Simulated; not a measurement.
Tubes are rolled from the relaxed SnSe monolayer (P3m1, bond 2.74 Å, gap on the mesh 2.26 eV), with Sn inside where it is buckled; atoms and period are relaxed, and energies count from the flat sheet.

Computed with DFT PBE, scalar-relativistic, plane waves, PAW.

Cutoff 420 eV, Gaussian smearing of 0.05 eV, energies at zero smearing, symmetry of each start kept, no spin polarisation.

| start | atoms | k mesh | excess energy (meV/atom) | period (Å) | mean diameter (Å) | gap on the mesh (eV) | highest filled level or Fermi level under vacuum (eV) |
| --- | --- | --- | --- | --- | --- | --- | --- |
| (3,3) | 12 | 1×1×12 | 147.8 | 4.236 | 6.59 | 0.99 | 5.58 |
| (6,0) | 24 | 1×1×7 | 149.2 | 6.717 | 8.14 | 1.00 | 5.43 |

The gap is read on a mesh, which can miss the band edges, so it can be too wide.

Timing: 3 timed runs behind this (PBE cell relaxation; inputs of 2 to 24 atoms) took 20 s to 11 min of wall time each, on 4 threads of Arm Neoverse V1 or Intel Xeon Platinum 8488C (Sapphire Rapids). The hosts were shared with other jobs. The program was a development build.
